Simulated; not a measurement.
Relaxing lead (A15)

Level of theory: DFT, PBE, plane waves (420 eV) with PAW, scalar-relativistic.

k-point mesh 4×4×4, Fermi-Dirac smearing 0.1 eV, no spin polarisation. Cell and atoms relax.

Starting structure:

```
Pb
1.0
     6.23724    0.00000    0.00000
     0.00000    6.23724    0.00000
     0.00000    0.00000    6.23724
Pb
8
Direct
  0.00000 0.00000 0.00000
  0.50000 0.50000 0.50000
  0.25000 0.00000 0.50000
  0.75000 0.00000 0.50000
  0.50000 0.25000 0.00000
  0.50000 0.75000 0.00000
  0.00000 0.50000 0.25000
  0.00000 0.50000 0.75000
```

Q: The pressure at the start is 3.7 GPa. By how much does the volume change?

A: From 30.33 to 32.93 Å³ per atom, 8.6 %. The final cell has a = 6.411 Å.

Q: How much energy does the relaxation gain?

A: 28.2 meV per atom.

Cost: the PBE relaxation behind this (8 atoms in its input) needed 35 s of wall time on 2 threads (processor not recorded). The program was a development build.
